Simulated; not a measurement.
Density of states of Na$_{3}$N

```yaml
crystal:
  lattice:
    - [0.00000, 3.14239, 3.14239]
    - [3.14239, 0.00000, 3.14239]
    - [3.14239, 3.14239, 0.00000]
  atoms:
    - { symbol: N, position: [0.00000, 0.00000, 0.00000] }
    - { symbol: Na, position: [0.50000, 0.50000, 0.50000] }
    - { symbol: Na, position: [0.25000, 0.25000, 0.25000] }
    - { symbol: Na, position: [0.75000, 0.75000, 0.75000] }
```

The cell was built from the D03 type and relaxed in the same program, and has space group Fm-3m; it needn't be a known or the stable phase.

The calculation used DFT, PBE, all-electron LAPW, scalar-relativistic.

The runs use a Γ-centred 9×9×9 k mesh, Fermi–Dirac smearing of 0.03 eV, basis error target 0.5 meV/atom, no spin polarisation.

States per eV and cell, averaged over 0.6 eV, from -2.2 to 4.8 eV, with energies (bin centres) from the Fermi level; empty bins are left out. 

```tsv
E (eV)	total
-2.0	2.58
-1.4	1.13
-0.8	3.00
-0.2	3.29
0.4	0.03
1.0	0.13
1.6	0.30
2.2	0.92
2.8	1.33
3.4	0.63
4.0	1.00
4.6	1.34
```

Run time: the run behind this (4 atoms in its input) took 19 s of wall time on one thread (processor not recorded). The program was a development build.
